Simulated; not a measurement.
**Two states of PdF2**

```
CELL_PARAMETERS angstrom
5.02317 0.00000 0.00000
0.00000 5.02317 0.00000
0.00000 0.00000 3.30199
ATOMIC_POSITIONS crystal
Pd 0.00000 0.00000 0.00000
Pd 0.50000 0.50000 0.50000
F 0.30400 0.30400 0.00000
F 0.69600 0.69600 0.00000
F 0.80400 0.19600 0.50000
F 0.19600 0.80400 0.50000
```

Method: PBE; PAW, plane waves to 420 eV, 5×5×7 Γ-centred mesh, fermi-dirac occupations (width 0.0154 eV), atoms fixed.

State A: no moments (collinear spin). State B: Pd1 down, Pd2 up (collinear spin).

Q: Which state is lower, and how do they differ?

A: State B is lower by 44.2 meV an atom at zero smearing.

| state | free energy (meV/atom) | largest moment in a small sphere (μB) | net moment (μB/cell) | gap on mesh (eV) | pressure (GPa) | largest force (eV/Å) |
| --- | --- | --- | --- | --- | --- | --- |
| A | 44.0 | 0.00 | 0.00 | metal | 3.6 | 0.04 |
| B | 0.0 | 1.10 | 0.00 | 0.33 | 5.0 | 0.30 |

Origin: a known structure type with other elements, at an estimated volume, so it need not be a known compound.

Cost: of two timed runs behind this (inputs of 6 atoms), the shorter took 66 s of wall time and the longer 2.4 min, on one thread (processor not recorded). The program was a development build.
